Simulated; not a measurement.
## Structures of Cd3Rh: which is lowest?

Plane-wave DFT with scalar-relativistic PAW potentials, cutoff 420 eV, Γ-centred meshes chosen by cell and gap, Gaussian smearing with energies taken to zero width. Every cell was relaxed (cell and atoms) in a run of its own, within the symmetry of its start. Functional: PBE.

Relaxed structures (starts from databases or built by putting these elements on another compound's sites):
A. Pm-3m, 4 atoms in the computed cell, a = 4.204 Å; sites (symmetry × multiplicity) Cd 4/mm.m × 3, Rh m-3m × 1; start: built
B. Fm-3m, 4 atoms in the computed cell, a = 6.683 Å; sites (symmetry × multiplicity) Cd -43m × 8 + m-3m × 4, Rh m-3m × 4; start: built

Task: Rank them by energy. Could pressure change the order?

Result:
| structure | group | E − E(lowest) (meV/atom) | V (Å³/atom) | gap on mesh (eV) |
| --- | --- | --- | --- | --- |
| A | Pm-3m | 0.0 | 18.58 | 0.00 |
| B | Fm-3m | 57 | 18.66 | 0.00 |

A is lowest, 57 meV/atom under B. The lowest is also the densest of these, so pressure wouldn't bring one of the others in at first order. Other structures may lie lower than all of these, and vibrations aren't counted.

Of two timed runs behind this (PBE cell relaxation; inputs of 4 atoms), the shorter needed 57 s of wall time and the longer 1.7 min, on one thread of Arm Neoverse N1 or Arm Neoverse V2. Launch command: `dft run input.yaml --threads 1 --pin off --max-ram 2560MiB --backend cpu --events-out ev --progress --plain --runs-dir out`. The hosts were shared, and the program was a development build.
